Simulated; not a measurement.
Computed with DFT PBE, scalar-relativistic, plane waves, PAW. All cells share a 420 eV cutoff and Γ-centred k meshes spaced at most about 0.3 Å⁻¹ (about 0.25 or finer for metals, 2π included). No spin polarisation in the final relaxations.

Temperature and zero-point effects are left out. All come from trial cells, and lower structures may exist.

Question: Which of these relaxed structures of ReBPt is the lowest in energy?
1.

```
Re B Pt
1.0
     3.95641    0.00000    0.00000
     0.00000    3.95641    0.00000
     0.00000    0.00000    4.99431
Re B Pt
2 2 2
Direct
  0.00000 0.00000 0.50000
  0.50000 0.50000 0.50000
  0.50000 0.00000 0.32601
  0.00000 0.50000 0.67399
  0.50000 0.00000 0.90302
  0.00000 0.50000 0.09698
```

2.

```
Re B Pt
1.0
     2.98842    0.00000    0.00000
     0.00000    2.98842    0.00000
     0.00000    0.00000    8.76604
Re B Pt
2 2 2
Direct
  0.00000 0.50000 0.41828
  0.50000 0.00000 0.58172
  0.00000 0.00000 0.00000
  0.50000 0.50000 0.00000
  0.00000 0.50000 0.82489
  0.50000 0.00000 0.17511
```

3.

```
Re B Pt
1.0
     3.15765    0.00000    0.00000
     0.00000    1.48279    4.04539
     0.00000   -1.48279    4.04539
Re B Pt
1 1 1
Direct
  0.50000 0.00434 0.00434
  0.50000 0.70412 0.70412
  0.00000 0.28980 0.28980
```

4.

```
Re B Pt
1.0
     3.75255    0.00000    0.00000
    -1.87628    3.24981    0.00000
     0.00000    0.00000    3.23505
Re B Pt
1 1 1
Direct
  0.00000 0.00000 0.50000
  0.33333 0.66667 0.50000
  0.66667 0.33333 0.00000
```

Answer: 1. It has space group P4/nmm (No. 129); the next, 2, with space group P4/nmm (No. 129), lies 110 meV/atom higher. Counting B atoms around Pt and Re (those within 1.25 times the shortest such distance or 1.15 times the sum of covalent radii; the shortest distance is added where it is long for a bond), the lowest has Re 4, Pt 1 and the next has Re 4 from 4.0 Å, Pt 4.

These runs have no spin–orbit coupling, which can matter for Pt and Re. Cells relaxed within their symmetry can be saddle points. The Amm2 cell of ReBPt came from shaking the P-6m2 one. Some types were kept out of the candidates beforehand, so the set may lack a known form.

Run times: 4 of the runs behind this (PBE cell relaxation; inputs of 3 to 6 atoms) took 58 s to 5.6 min of wall time each, on one thread of Arm Neoverse V1. Launch command: `dft run input.yaml --threads 1 --pin off --max-ram 2560MiB --backend cpu --events-out ev --progress --plain --runs-dir out`. The hosts were shared, and the program was a development build.
